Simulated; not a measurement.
# LaAs: the cost of one run

Computed with an electronic-structure code (DFT r²SCAN, scalar-relativistic, plane waves, PAW, unless a step's input says otherwise).

1 further run of the same task is left out (it didn't finish).

### 1 Starting point

Symmetry: Pm-3m, No. 221, cubic system. The conventional cell has a = 3.743 Å, b = 3.743 Å, c = 3.743 Å, α = 90.00°, β = 90.00°, γ = 90.00°. La (site symmetry m-3m) is surrounded by 8 As at 3.24 Å. As (site symmetry m-3m) is surrounded by 8 La at 3.24 Å.

As a file:

```cif
data_structure
_symmetry_space_group_name_H-M 'Pm-3m'
_symmetry_Int_Tables_number 221
_cell_length_a 3.7431
_cell_length_b 3.7431
_cell_length_c 3.7431
_cell_angle_alpha 90.000
_cell_angle_beta 90.000
_cell_angle_gamma 90.000
_cell_volume 52.44
loop_
_atom_site_label
_atom_site_type_symbol
_atom_site_symmetry_multiplicity
_atom_site_Wyckoff_symbol
_atom_site_fract_x
_atom_site_fract_y
_atom_site_fract_z
_atom_site_occupancy
La1 La 1 a 0.00000 0.00000 0.00000 1
As1 As 1 b 0.50000 0.50000 0.50000 1
```

This cell comes from an earlier session at r²SCAN: 26.222 Å³/atom at 0.00 GPa, on a 10×10×10 mesh.

Volume factors to run: 0.980, 1.020, 0.960, 1.040, 1.070.

### 2 Scaling the volume by 0.980

Input file input.yaml:

```yaml
crystal:
  lattice:
    - [3.7179980905, 0.0, 0.0]
    - [0.0, 3.7179980905, 0.0]
    - [0.0, 0.0, 3.7179980905]
  atoms:
    - { symbol: La, position: [0.0, 0.0, 0.0] }
    - { symbol: As, position: [0.5, 0.5, 0.5] }
basis:
  ecutwfc: 500
  ecutrho_ratio: 4
kpoints:
  mp_grid: { grid: [10, 10, 10] }
hamiltonian:
  xc: r2scan
scf:
  occupations: { method: gaussian, width: 0.05 }
output:
  forces: true
  stress: true
  eigenvalues: true
```

On the command line:

```sh
$ dft run input.yaml --threads 2 --pin off --max-ram 2662MiB --backend cpu --events-out ev --progress --plain --runs-dir out
```

What time and memory should one allow on 2 threads of Arm Neoverse V1, shared host?

About 4.5 s, with a peak of 0.48 GiB.
